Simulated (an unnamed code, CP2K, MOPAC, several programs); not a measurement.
Energy against volume for GePb3Se4 as one 8-atom ordering (Pm-3m) on the rocksalt lattice, at fixed shape and fractional coordinates, computed by several methods (PBE and r2SCAN, where shown, with plane waves in the unnamed code); the cell shown is that of r2SCAN. It is cubic, Pm-3m (No. 221); a = 6.070 Å in the conventional setting, 27.95 Å³ an atom. Ge has 6 Se at 3.03 Å; Se has 6 Pb at 3.03 Å; Pb has 6 Se at 3.03 Å; Se has 2 Ge at 3.03 Å and 4 Pb at 3.03 Å. Computed, not measured; no magnetism was allowed, and whether the structure is a known phase isn't checked. Energies count from each curve's lowest point; fits are third-order Birch-Murnaghan.

Space group Pm-3m (No. 221). a = 6.070 Å, b = 6.070 Å, c = 6.070 Å, α = 90.00°, β = 90.00°, γ = 90.00°
```tsv
atom	site	symmetry	x	y	z
Ge	1a	m-3m	0.0000	0.0000	0.0000
Se	1b	m-3m	0.5000	0.5000	0.5000
Pb	3c	4/mm.m	0.5000	0.5000	0.0000
Se	3d	4/mm.m	0.0000	0.0000	0.5000
```

PBE, on the shape of its own relaxed cell:
```
V (Å³/atom)  E (meV/atom)
     26.760         16.31
     27.614          3.93
     28.468          0.00
     29.322          3.45
     30.176         13.42
```
V₀ = 28.48 Å³ an atom and B₀ = 46 GPa.

PM7 (MOPAC), on the shape of the cell shown, as a cluster of 64 atoms at the zone centre:
```csv
V (Å³/atom),E (meV/atom)
24.599,92.77
26.276,29.22
27.953,0.00
29.630,62.11
31.307,177.92
```
The points scatter about a smooth fit, so no fit is quoted.

Problem. PBE/DZVP (CP2K), on the shape of the cell shown, gives
```tsv
V (Å³/atom)	E (meV/atom)
24.599	102.02
26.276	27.96
27.953	0.00
29.630	5.54
31.307	35.46
```
What equilibrium volume and bulk modulus follow?

Solution. V₀ = 28.45 Å³ an atom and B₀ = 49 GPa.

light PBE (260 eV, its own mesh), on the shape of the cell shown:

| V (Å³/atom) | E (meV/atom) |
| --- | --- |
| 25.717 | 121.95 |
| 26.835 | 65.50 |
| 27.953 | 17.90 |
| 29.071 | 0.00 |
| 30.189 | 14.83 |
| 31.307 | 8.84 |

The points scatter about a smooth fit, as a low cutoff and a light mesh can make them, so no fit is quoted.

Problem. r2SCAN, on the shape of its own relaxed cell, gives
```tsv
V (Å³/atom)	E (meV/atom)
26.276	17.64
27.114	4.20
27.953	0.00
28.792	4.00
29.630	15.07
```
What equilibrium volume and bulk modulus follow?

Solution. V₀ = 27.94 Å³ an atom and B₀ = 52 GPa.

Wall time of the runs, where recorded: PBE single point in the unnamed code (11 runs, 8 atoms), 1.5 to 6.7 s each on 2 threads; r2SCAN single point in the unnamed code (5 runs, 8 atoms), 13 to 15 s each on 2 threads. They ran on Arm Neoverse V1. The times give a sense of scale, and aren't a controlled comparison. The hosts were shared, and the unnamed code was a development build.
